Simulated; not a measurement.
# (12,0) C nanotube: bands under strain, part 2 of 3

What gap, if any, does the (12,0) C nanotube have, and how does it change under strain?

DFT PBE, plane waves, PAW; relaxation of a wire's period (the session's first sound run).

So far. Step 2 (The relaxed wire): The cell's length comes to 4.272 Å with spin left out.

### 3. The wire at its relaxed period

This step: DFT PBE, plane waves, PAW; bands of a perfect wire.

At the relaxed period the bands are computed along the axis; those that cross an energy going forward count the channels that a perfect wire would open there.

Input file input.yaml:

```yaml
crystal:
  lattice:
    - [16.195, 0.0, 0.0]
    - [0.0, 16.195, 0.0]
    - [0.0, 0.0, 4.2715309069]
  atoms:
    - { symbol: C, position: [0.20744373, 0.499989021, 0.000250365] }
    - { symbol: C, position: [0.246644655, 0.646256389, 0.000247584] }
    - { symbol: C, position: [0.246644655, 0.353721652, 0.000247584] }
    - { symbol: C, position: [0.353721652, 0.753333386, 0.000247584] }
    - { symbol: C, position: [0.353721652, 0.246644655, 0.000247584] }
    - { symbol: C, position: [0.499989021, 0.792534311, 0.000250365] }
    - { symbol: C, position: [0.499989021, 0.20744373, 0.000250365] }
    - { symbol: C, position: [0.646256389, 0.753333386, 0.000247584] }
    - { symbol: C, position: [0.646256389, 0.246644655, 0.000247584] }
    - { symbol: C, position: [0.753333386, 0.646256389, 0.000247584] }
    - { symbol: C, position: [0.753333386, 0.353721652, 0.000247584] }
    - { symbol: C, position: [0.792534311, 0.499989021, 0.000250365] }
    - { symbol: C, position: [0.20744373, 0.499989021, 0.333082968] }
    - { symbol: C, position: [0.246644655, 0.646256389, 0.33308575] }
    - { symbol: C, position: [0.246644655, 0.353721652, 0.33308575] }
    - { symbol: C, position: [0.353721652, 0.753333386, 0.33308575] }
    - { symbol: C, position: [0.353721652, 0.246644655, 0.33308575] }
    - { symbol: C, position: [0.499989021, 0.792534311, 0.333082968] }
    - { symbol: C, position: [0.499989021, 0.20744373, 0.333082968] }
    - { symbol: C, position: [0.646256389, 0.753333386, 0.33308575] }
    - { symbol: C, position: [0.646256389, 0.246644655, 0.33308575] }
    - { symbol: C, position: [0.753333386, 0.646256389, 0.33308575] }
    - { symbol: C, position: [0.753333386, 0.353721652, 0.33308575] }
    - { symbol: C, position: [0.792534311, 0.499989021, 0.333082968] }
    - { symbol: C, position: [0.217416282, 0.575703771, 0.500247609] }
    - { symbol: C, position: [0.217416282, 0.424274271, 0.500247609] }
    - { symbol: C, position: [0.293134866, 0.706843176, 0.500250263] }
    - { symbol: C, position: [0.293134866, 0.293134866, 0.500250263] }
    - { symbol: C, position: [0.424274271, 0.782561759, 0.500247609] }
    - { symbol: C, position: [0.424274271, 0.217416282, 0.500247609] }
    - { symbol: C, position: [0.575703771, 0.782561759, 0.500247609] }
    - { symbol: C, position: [0.575703771, 0.217416282, 0.500247609] }
    - { symbol: C, position: [0.706843176, 0.706843176, 0.500250263] }
    - { symbol: C, position: [0.706843176, 0.293134866, 0.500250263] }
    - { symbol: C, position: [0.782561759, 0.575703771, 0.500247609] }
    - { symbol: C, position: [0.782561759, 0.424274271, 0.500247609] }
    - { symbol: C, position: [0.217416282, 0.575703771, 0.833085724] }
    - { symbol: C, position: [0.217416282, 0.424274271, 0.833085724] }
    - { symbol: C, position: [0.293134866, 0.706843176, 0.833083071] }
    - { symbol: C, position: [0.293134866, 0.293134866, 0.833083071] }
    - { symbol: C, position: [0.424274271, 0.782561759, 0.833085724] }
    - { symbol: C, position: [0.424274271, 0.217416282, 0.833085724] }
    - { symbol: C, position: [0.575703771, 0.782561759, 0.833085724] }
    - { symbol: C, position: [0.575703771, 0.217416282, 0.833085724] }
    - { symbol: C, position: [0.706843176, 0.706843176, 0.833083071] }
    - { symbol: C, position: [0.706843176, 0.293134866, 0.833083071] }
    - { symbol: C, position: [0.782561759, 0.575703771, 0.833085724] }
    - { symbol: C, position: [0.782561759, 0.424274271, 0.833085724] }
kpoints:
  mp_grid: { grid: [1, 1, 19] }
  band_path: { path: ["Γ", Z], npoints: 90 }
scf:
  occupations: { method: fermi_dirac, width: 0.05 }
hamiltonian:
  xc: pbe
output:
  dos: { e_range: [-5, 4] }
  write_potential: true
  write_density: true
  volumetric_format: npy
```

The run is started by

```
$ dft run input.yaml --threads 4 --pin off --max-ram 16384MiB --backend cpu --events-out ev --progress --plain --runs-dir out
```

Numbers of over 12 decimals in the logs are rounded to 6 here.

Log:

```text
[...]
Crystal: 48 atoms, lattice volume = 1120.329 Å³
Basis set: ecut = 420 eV, 21847 PW (Γ)
Bands: 144, of which v1, the nominal top of the filled ones, is band 96 counted from 1 (95 counted from 0)
Symmetry: 16 space group operations
[...]
k-points: 10 of 19
[...]
SCF iter   1: F=—  HF=-12040.970848 eV  |F-HF|=—  |Δ(HF+E_count)|=         —  Δρ=2.54e-3  dr2=1.25e-1  ethr=1.77e-3  ⟨swp⟩=13.6  Hψ=9497  notcnv=0  defer=216
[...]
SCF iter   6: F=-12040.973273 eV  HF=-12040.973273 eV  |F-HF|=6.17e-8  |Δ(HF+E_count)|=   5.66e-8  Δρ=1.77e-6  dr2=8.35e-8  ethr=5.21e-11  ⟨swp⟩=22.9  Hψ=10992  notcnv=0
SCF 1 converged in 6 iterations: F = -12040.973273 eV  dr2 = 8.35e-8
[...]
NSCF: frozen V_eff on 91 k-points
WARN: The output density's exchange-correlation potential varies sharply where the density is thin. Do not read a vacuum level from v_tot or v_xc, or from such a field of the output density. On a cell that repeats whose density bears no net charge and no dipole along the vacuum's axis use v_es (v_loc + v_h of the components); under efield.dipole_correction with no amplitude use v_es + v_field, which holds any externa [...]
SCF converged after 6 iterations
Free energy (F): -12040.973273 eV
[...]
Internal energy: -12040.959081 eV  (E = F + TS)
E sigma→0 (E₀):  -12040.966177 eV
Entropy (-TS):   -0.014192 eV (-0.296 meV/atom)
Fermi energy:    0.047963 eV
[...]
--- Band table (eV; the first three rows and the last of 10) ---
  k-point 0: bands = [... 92 lower, -0.9856, -0.9856, 0.0243, 0.0277, 0.0697, 0.0702, 0.8112, 0.8112, ... 44 higher]
  k-point 1: bands = [... 92 lower, -1.1353, -1.1353, -0.3713, -0.3697, 0.4580, 0.4603, 0.9653, 0.9653, ... 44 higher]
  k-point 2: bands = [... 92 lower, -1.2661, -1.2661, -0.7930, -0.7917, 0.8588, 0.8618, 1.3292, 1.3292, ... 44 higher]
  k-point 9: bands = [... 92 lower, -2.5891, -2.5891, -2.2111, -2.2094, 1.7981, 1.8064, 2.2922, 2.2922, ... 44 higher]
```

Elapsed: 5.9 min, on 4 threads of Arm Neoverse V1, shared host; peak memory 7.7 GiB; 24 min of CPU time.

This step gave:

- band gap: 0.04208 eV

Electronic bands along the path, in eV, zero at the Fermi level; v1 is the highest filled band, c1 the lowest empty one:

| point | v4 | v3 | v2 | v1 | c1 | c2 | c3 | c4 |
| --- | --- | --- | --- | --- | --- | --- | --- | --- |
| Γ | -1.03 | -1.03 | -0.02 | -0.02 | 0.02 | 0.02 | 0.76 | 0.76 |
| halfway | -1.99 | -1.99 | -1.69 | -1.69 | 1.50 | 1.50 | 1.87 | 1.87 |
| Z | -2.75 | -2.75 | -2.26 | -2.25 | 1.74 | 1.75 | 2.37 | 2.37 |

The gap is 0.0421 eV, with spin left out.

On this path the gap is direct, 0.04 eV, with the valence top at Γ and the conduction bottom at Γ.

### 4. At a strained period, period over the relaxed period 0.96, k-mesh 1×1×15

This step: DFT PBE, plane waves, PAW; relaxation at a fixed period.

The period is set to 0.96 times the relaxed one and the atoms relax within it: strain changes bond lengths and angles, which shifts the bands against each other. Against the first PBE run of this kind, the mesh along the wire has 15 points against 19.

The cell differs from the one that the last finished run ended in (c 4.272 → 4.101 Å).

Edit input.yaml of step 3 so:

```diff
@@ -4,3 +4,3 @@
     - [0.0, 16.195, 0.0]
-    - [0.0, 0.0, 4.2715309069]
+    - [0.0, 0.0, 4.1006696706]
   atoms:
@@ -55,3 +55,3 @@
 kpoints:
-  mp_grid: { grid: [1, 1, 19] }
+  mp_grid: { grid: [1, 1, 15] }
   band_path: { path: ["Γ", Z], npoints: 90 }
@@ -61,6 +61,6 @@
   xc: pbe
+relax:
+  max_steps: 40
+  f_tol: 0.02
 output:
-  dos: { e_range: [-5, 4] }
-  write_potential: true
-  write_density: true
-  volumetric_format: npy
+  stress: true
```

Log:

```text
Warning: output.stress: scf.convergence.dr2_threshold = 1e-7 eV (the SCF's general default) is looser than the 4.8e-9 eV advised for a printed stress (1e-10 eV for each atom of the cell: 48). What an SCF threshold leaves in a stress goes as its square root, and in the free energy as the threshold itself, and one threshold admits the most on a small cell: [figures from the program's tests cut] Every solve of this run  [...]
[...]
Crystal: 48 atoms, lattice volume = 1075.516 Å³
Basis set: ecut = 420 eV, 20981 PW (Γ), exchange–correlation on 240×240×60 points (8 copies of the dense FFT grid, shifted against one another)
Bands: 144, of which v1, the nominal top of the filled ones, is band 96 counted from 1 (95 counted from 0)
Symmetry: 16 space group operations
[...]
k-points: 8 of 15
[...]
SCF iter   1: F=—  HF=-12038.552022 eV  |F-HF|=—  |Δ(HF+E_count)|=         —  Δρ=3.18e-3  dr2=2.05e-1  ethr=1.77e-3  ⟨swp⟩=13.8  Hψ=7500  notcnv=0  defer=186
[...]
SCF iter   6: F=-12038.540202 eV  HF=-12038.540202 eV  |F-HF|=4.27e-7  |Δ(HF+E_count)|=   3.52e-6  Δρ=4.98e-6  dr2=5.27e-7  ethr=5.21e-9  ⟨swp⟩=3.0  Hψ=3672  notcnv=0
SCF 1 converged in 6 iterations: F = -12038.540202 eV  dr2 = 5.27e-7
[...]
relax step   1: F+E_penalty+E_count = -12038.54020221 eV  Δ(F+E_penalty+E_count) = +0.000e0 eV  max|allowed force component| = 7.337e-1 eV/Å  Δτ_max = 0.0000 Å  (6 SCF iters, dr2 threshold 1.00e-5 eV, accepted)
[...]
SCF iter   5: F=-12038.717692 eV  HF=-12038.717698 eV  |F-HF|=6.61e-6  |Δ(HF+E_count)|=   1.72e-5  Δρ=1.64e-5  dr2=8.18e-6  ethr=1.75e-8  ⟨swp⟩=4.9  Hψ=3675  notcnv=0
SCF 2 converged in 5 iterations: F = -12038.717692 eV  dr2 = 8.18e-6
[...]
relax step   2: F+E_penalty+E_count = -12038.71769170 eV  Δ(F+E_penalty+E_count) = -1.775e-1 eV  max|allowed force component| = 3.437e-1 eV/Å  Δτ_max = 0.0306 Å  (5 SCF iters, dr2 threshold 3.36e-5 eV, accepted)
SCF iter   1: F=—  HF=-12038.772705 eV  |F-HF|=—  |Δ(HF+E_count)|=         —  Δρ=2.99e-3  dr2=8.16e-2  ethr=4.43e-4  ⟨swp⟩=3.6  Hψ=2479  notcnv=0  defer=306
[...]
SCF iter   6: F=-12038.748434 eV  HF=-12038.748434 eV  |F-HF|=4.03e-8  |Δ(HF+E_count)|=   2.14e-6  Δρ=2.79e-6  dr2=9.36e-8  ethr=3.85e-9  ⟨swp⟩=2.9  Hψ=3372  notcnv=0
SCF 3 converged in 6 iterations: F = -12038.748434 eV  dr2 = 9.36e-8
[...]
relax step   3: F+E_penalty+E_count = -12038.74843373 eV  Δ(F+E_penalty+E_count) = -3.074e-2 eV  max|allowed force component| = 6.045e-3 eV/Å  Δτ_max = 0.0121 Å  (6 SCF iters, dr2 threshold 7.38e-6 eV, accepted)
[...]
SCF iter   3: F=-12038.748434 eV  HF=-12038.748434 eV  |F-HF|=1.28e-9  |Δ(HF+E_count)|=   1.42e-9  Δρ=8.12e-7  dr2=4.95e-9  ethr=1.08e-11  ⟨swp⟩=2.0  Hψ=2664  notcnv=0
SCF 4 converged in 3 iterations: F = -12038.748434 eV  dr2 = 4.95e-9
relax step   4: F+E_penalty+E_count = -12038.74843377 eV  Δ(F+E_penalty+E_count) = -4.060e-8 eV  max|allowed force component| = 6.027e-3 eV/Å  Δτ_max = 0.0000 Å  (3 SCF iters, accepted)
[...]
the band table was solved once a step of the walk had ended and its energy, with any forces and stress, was formed, with the checks that follow a solve (7837 applications of the Hamiltonian). They found nothing against the state; the energy, forces and stress were not computed again (output.eigenvalues in the input reference)
[...]
SCF converged after 3 iterations
Free energy (F): -12038.748434 eV
[...]
Internal energy: -12038.747744 eV  (E = F + TS)
E sigma→0 (E₀):  -12038.748089 eV
Entropy (-TS):   -0.000690 eV (-0.014 meV/atom)
Fermi energy:    0.312381 eV
[...]
--- Forces (eV/Å), atoms counted from 1 ---
  atom   1  C     -0.00059034    -0.00000000     0.00589777
  atom   2  C     -0.00088472    -0.00021154     0.00602681
  atom   3  C     -0.00088472     0.00021154     0.00602681
  atom   4  C      0.00021154     0.00088472     0.00602681
  atom   5  C      0.00021154    -0.00088472     0.00602681
  atom   6  C      0.00000000     0.00059034     0.00589777
  atom   7  C      0.00000000    -0.00059034     0.00589777
  atom   8  C     -0.00021154     0.00088472     0.00602681
  atom   9  C     -0.00021154    -0.00088472     0.00602681
  atom  10  C      0.00088472    -0.00021154     0.00602681
  atom  11  C      0.00088472     0.00021154     0.00602681
  atom  12  C      0.00059034     0.00000000     0.00589777
  atom  13  C     -0.00059034    -0.00000000    -0.00589777
  atom  14  C     -0.00088472    -0.00021154    -0.00602681
  atom  15  C     -0.00088472     0.00021154    -0.00602681
  atom  16  C      0.00021154     0.00088472    -0.00602681
  atom  17  C      0.00021154    -0.00088472    -0.00602681
  atom  18  C      0.00000000     0.00059034    -0.00589777
  atom  19  C      0.00000000    -0.00059034    -0.00589777
  atom  20  C     -0.00021154     0.00088472    -0.00602681
  atom  21  C     -0.00021154    -0.00088472    -0.00602681
  atom  22  C      0.00088472    -0.00021154    -0.00602681
  atom  23  C      0.00088472     0.00021154    -0.00602681
  atom  24  C      0.00059034     0.00000000    -0.00589777
  atom  25  C     -0.00076577    -0.00039951     0.00515732
  atom  26  C     -0.00076577     0.00039951     0.00515732
  atom  27  C     -0.00046573     0.00046573     0.00524922
  atom  28  C     -0.00046573    -0.00046573     0.00524922
  atom  29  C      0.00039951     0.00076577     0.00515732
  atom  30  C      0.00039951    -0.00076577     0.00515732
  atom  31  C     -0.00039951     0.00076577     0.00515732
  atom  32  C     -0.00039951    -0.00076577     0.00515732
  atom  33  C      0.00046573     0.00046573     0.00524922
  atom  34  C      0.00046573    -0.00046573     0.00524922
  atom  35  C      0.00076577    -0.00039951     0.00515732
  atom  36  C      0.00076577     0.00039951     0.00515732
  atom  37  C     -0.00076577    -0.00039951    -0.00515732
  atom  38  C     -0.00076577     0.00039951    -0.00515732
  atom  39  C     -0.00046573     0.00046573    -0.00524922
  atom  40  C     -0.00046573    -0.00046573    -0.00524922
  atom  41  C      0.00039951     0.00076577    -0.00515732
  atom  42  C      0.00039951    -0.00076577    -0.00515732
  atom  43  C     -0.00039951     0.00076577    -0.00515732
  atom  44  C     -0.00039951    -0.00076577    -0.00515732
  atom  45  C      0.00046573     0.00046573    -0.00524922
  atom  46  C      0.00046573    -0.00046573    -0.00524922
  atom  47  C      0.00076577    -0.00039951    -0.00515732
  atom  48  C      0.00076577     0.00039951    -0.00515732
  max |Σ_I F_I| component: 3.47e-18 eV/Å
--- Stress (GPa, compression-positive) ---
        0.009951       0.000000       0.000000
        0.000000       0.009951       0.000000
        0.000000       0.000000      16.431676
  P = ⅓ Tr σ = 5.4839 GPa (54.839 kbar)
--- Band table (eV; the first three rows and the last of 8) ---
  k-point 0: bands = [... 92 lower, -0.4559, -0.4559, 0.0338, 0.0373, 0.5890, 0.5897, 0.9257, 0.9257, ... 44 higher]
  k-point 1: bands = [... 92 lower, -0.7576, -0.7576, -0.2921, -0.2898, 0.8930, 0.8953, 1.2261, 1.2261, ... 44 higher]
  k-point 2: bands = [... 92 lower, -1.3402, -1.3402, -0.8096, -0.8079, 1.3505, 1.3543, 1.8056, 1.8056, ... 44 higher]
  k-point 7: bands = [... 92 lower, -2.5291, -2.5291, -2.2217, -2.2200, 2.0373, 2.0470, 2.4773, 2.4773, ... 44 higher]
--- Relaxed structure (4 steps of the walk, 4 accepted, 0 SCFs on fresh bases) ---
  F+E_penalty+E_count = -12038.74843377 eV   max|allowed force component| = 6.027e-3 eV/Å
  atoms:
    - { symbol: C, position: [0.204854, 0.499989, -0.00137368] }
    - { symbol: C, position: [0.244398, 0.647556, -0.00137311] }
    - { symbol: C, position: [0.244398, 0.352422, -0.00137311] }
    - { symbol: C, position: [0.352422, 0.755580, -0.00137311] }
    - { symbol: C, position: [0.352422, 0.244398, -0.00137311] }
    - { symbol: C, position: [0.499989, 0.795124, -0.00137368] }
    - { symbol: C, position: [0.499989, 0.204854, -0.00137368] }
    - { symbol: C, position: [0.647556, 0.755580, -0.00137311] }
    - { symbol: C, position: [0.647556, 0.244398, -0.00137311] }
    - { symbol: C, position: [0.755580, 0.647556, -0.00137311] }
    - { symbol: C, position: [0.755580, 0.352422, -0.00137311] }
    - { symbol: C, position: [0.795124, 0.499989, -0.00137368] }
    - { symbol: C, position: [0.204854, 0.499989, 0.334707] }
    - { symbol: C, position: [0.244398, 0.647556, 0.334706] }
    - { symbol: C, position: [0.244398, 0.352422, 0.334706] }
    - { symbol: C, position: [0.352422, 0.755580, 0.334706] }
    - { symbol: C, position: [0.352422, 0.244398, 0.334706] }
    - { symbol: C, position: [0.499989, 0.795124, 0.334707] }
    - { symbol: C, position: [0.499989, 0.204854, 0.334707] }
    - { symbol: C, position: [0.647556, 0.755580, 0.334706] }
    - { symbol: C, position: [0.647556, 0.244398, 0.334706] }
    - { symbol: C, position: [0.755580, 0.647556, 0.334706] }
    - { symbol: C, position: [0.755580, 0.352422, 0.334706] }
    - { symbol: C, position: [0.795124, 0.499989, 0.334707] }
    - { symbol: C, position: [0.214913, 0.576376, 0.498629] }
    - { symbol: C, position: [0.214913, 0.423602, 0.498629] }
    - { symbol: C, position: [0.291299, 0.708679, 0.498629] }
    - { symbol: C, position: [0.291299, 0.291299, 0.498629] }
    - { symbol: C, position: [0.423602, 0.785065, 0.498629] }
    - { symbol: C, position: [0.423602, 0.214913, 0.498629] }
    - { symbol: C, position: [0.576376, 0.785065, 0.498629] }
    - { symbol: C, position: [0.576376, 0.214913, 0.498629] }
    - { symbol: C, position: [0.708679, 0.708679, 0.498629] }
    - { symbol: C, position: [0.708679, 0.291299, 0.498629] }
    - { symbol: C, position: [0.785065, 0.576376, 0.498629] }
    - { symbol: C, position: [0.785065, 0.423602, 0.498629] }
    - { symbol: C, position: [0.214913, 0.576376, 0.834705] }
    - { symbol: C, position: [0.214913, 0.423602, 0.834705] }
    - { symbol: C, position: [0.291299, 0.708679, 0.834704] }
    - { symbol: C, position: [0.291299, 0.291299, 0.834704] }
    - { symbol: C, position: [0.423602, 0.785065, 0.834705] }
    - { symbol: C, position: [0.423602, 0.214913, 0.834705] }
    - { symbol: C, position: [0.576376, 0.785065, 0.834705] }
    - { symbol: C, position: [0.576376, 0.214913, 0.834705] }
    - { symbol: C, position: [0.708679, 0.708679, 0.834704] }
    - { symbol: C, position: [0.708679, 0.291299, 0.834704] }
    - { symbol: C, position: [0.785065, 0.576376, 0.834705] }
    - { symbol: C, position: [0.785065, 0.423602, 0.834705] }
```

The job ended after 6.3 min (4 threads; peak memory 7.6 GiB; 25 min of CPU time).

Relaxation path:

| step | energy less that of the first step (eV) | largest force component (eV/Å) |
| --- | --- | --- |
| 1 | 0.0000 | 0.7337 |
| 2 | -0.1775 | 0.3437 |
| 3 | -0.2082 | 0.0060 |
| 4 | -0.2082 | 0.0060 |

Forces are held to the 16 operations that the run works with; a distortion that breaks them can't arise in this run.

The atoms that moved most (Å):

| atom | dx | dy | dz | length |
| --- | --- | --- | --- | --- |
| C28 | -0.030 | -0.030 | -0.007 | 0.043 |
| C40 | -0.030 | -0.030 | 0.007 | 0.043 |
| C34 | 0.030 | -0.030 | -0.007 | 0.043 |
| C27 | -0.030 | 0.030 | -0.007 | 0.043 |
| C46 | 0.030 | -0.030 | 0.007 | 0.043 |
| C39 | -0.030 | 0.030 | 0.007 | 0.043 |
| C33 | 0.030 | 0.030 | -0.007 | 0.043 |
| C45 | 0.030 | 0.030 | 0.007 | 0.043 |

Numbers from this step:

| Item | Value |
| --- | --- |
| energy at zero smearing | -12038.7481 eV |
| band gap | 0.5517 eV |

The electronic bands at the labelled points (eV, zero at the Fermi level; v1 is the highest filled band, c1 the lowest empty one):

| point | v4 | v3 | v2 | v1 | c1 | c2 | c3 | c4 |
| --- | --- | --- | --- | --- | --- | --- | --- | --- |
| Γ | -0.77 | -0.77 | -0.28 | -0.28 | 0.28 | 0.28 | 0.61 | 0.61 |
| halfway | -2.08 | -2.07 | -1.93 | -1.93 | 1.55 | 1.55 | 1.84 | 1.85 |
| Z | -3.00 | -3.00 | -2.53 | -2.53 | 1.71 | 1.72 | 2.32 | 2.32 |

The gap is 0.552 eV, against 0.0421 eV under PBE at the relaxed period.

[end of part 2 of 3]

[Logs are printed without paths, hosts, clocks, repeated set-up lines and the standing remarks that a program may print on its own settings, such as how far it seeks lower states.]

[Hosts, paths, dates, database ids (printed as entryN), source tags and the programs' standing remarks are cut or masked in the printed files.]
